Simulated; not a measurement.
Two states of FeF2

```
Fe F
1.0
     4.88332    0.00000    0.00000
     0.00000    4.88332    0.00000
     0.00000    0.00000    3.21006
Fe F
2 4
Direct
  0.00000 0.00000 0.00000
  0.50000 0.50000 0.50000
  0.30400 0.30400 0.00000
  0.69600 0.69600 0.00000
  0.80400 0.19600 0.50000
  0.19600 0.80400 0.50000
```

The numbers come from plane-wave PAW DFT: PBEsol, with U_eff = 4.9 eV on Fe d (all-electron-ortho-atomic projectors), 420 eV, 5×5×7 Γ-centred k points, fermi-dirac occupations (width 0.1 eV). Nothing was relaxed.

State A: Fe1 up, Fe2 down (collinear spin). State B: Fe1 up, Fe2 up (collinear spin).

Q: Compare the two self-consistent states.

A: State A is lower by 5.2 meV an atom at zero smearing.

```csv
state,free energy (meV/atom),largest moment in a small sphere (μB),net moment (μB/cell),gap on mesh (eV),pressure (GPa),largest force (eV/Å)
A,0.0,3.49,0.00,3.27,-2.5,0.29
B,5.2,3.50,8.00,2.96,-2.2,0.28
```

Origin: a known structure type with other elements, at an estimated volume, so it need not be a known compound. Caveats: gaps of Fe, Co and Ni magnets come out low on these datasets; an odd or shifted mesh can miss the band edges, so this level's true gap may be smaller.

Timing: of two timed runs behind this (inputs of 6 atoms), the shorter needed 53 s of wall time and the longer 71 s, on one thread (processor not recorded). The program was a development build.
